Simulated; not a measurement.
Theory: DFT PBE, scalar-relativistic, plane waves, PAW. All cells share a 420 eV cutoff and Γ-centred k meshes spaced at most about 0.3 Å⁻¹ (about 0.25 or finer for metals, 2π included). No spin polarisation.

Temperature and zero-point effects are left out.

Question: Order these relaxed structures of Zn3SnO by energy, lowest first, with the energy over the lowest of them.
A.

```
CELL_PARAMETERS angstrom
5.57405 0.00000 0.00000
0.00000 5.57405 0.00000
0.00000 0.00000 5.53183
ATOMIC_POSITIONS crystal
Zn 0.00000 0.00000 0.50000
Zn 0.50000 0.50000 0.50000
Zn 0.34074 0.84074 0.00000
Zn 0.15926 0.34074 0.00000
Zn 0.65926 0.15926 0.00000
Zn 0.84074 0.65926 0.00000
Sn 0.00000 0.50000 0.50000
Sn 0.50000 0.00000 0.50000
O 0.00000 0.00000 0.00000
O 0.50000 0.50000 0.00000
```

B.

```
CELL_PARAMETERS angstrom
3.89687 0.00000 0.00000
0.00000 3.89687 0.00000
0.00000 0.00000 6.01019
ATOMIC_POSITIONS crystal
Zn 0.00000 0.50000 0.47673
Zn 0.50000 0.00000 0.47673
Zn 0.50000 0.50000 0.97569
Sn 0.00000 0.00000 0.12209
O 0.50000 0.50000 0.63897
```

C.

```
CELL_PARAMETERS angstrom
10.80961 0.00000 0.00000
0.00000 3.09555 0.00000
0.00000 0.00000 5.14007
ATOMIC_POSITIONS crystal
Zn 0.01258 0.50000 0.23290
Zn 0.98742 0.50000 0.76710
Zn 0.48742 0.50000 0.23290
Zn 0.51258 0.50000 0.76710
Zn 0.25000 0.00000 0.48979
Zn 0.75000 0.00000 0.51021
Sn 0.25000 0.50000 0.98355
Sn 0.75000 0.50000 0.01645
O 0.00000 0.00000 0.50000
O 0.50000 0.00000 0.50000
```

D.

```
CELL_PARAMETERS angstrom
4.34455 0.00000 0.00000
0.00000 4.34455 0.00000
0.00000 0.00000 4.34455
ATOMIC_POSITIONS crystal
Zn 0.00000 0.50000 0.50000
Zn 0.50000 0.00000 0.50000
Zn 0.50000 0.50000 0.00000
Sn 0.00000 0.00000 0.00000
O 0.50000 0.50000 0.50000
```

Answer: C (0 meV/atom), B (63 meV/atom), A (78 meV/atom), D (201 meV/atom). Forms: C Pmma; B P4mm; A P4/mbm; D antiperovskite type, Pm-3m. Counting Sn or Zn atoms around O (for each partner element, those within 1.25 times its shortest distance or 1.15 times the sum of covalent radii, where it is the nearest in units of that sum or under 1.3): C has O 4; B has O 5; A has O 4; D has O 6. All come from invented guesses. The lowest form computed isn't among them: it has space group Pm (No. 6), 17.5 Å³/atom and lies 50 meV/atom below the best shown.

The k mesh leaves some 4 meV/atom of noise in the energy of each metallic cell. Cells relaxed within their symmetry can be saddle points. Some types were kept out of the candidates beforehand, so the set may lack a known form.
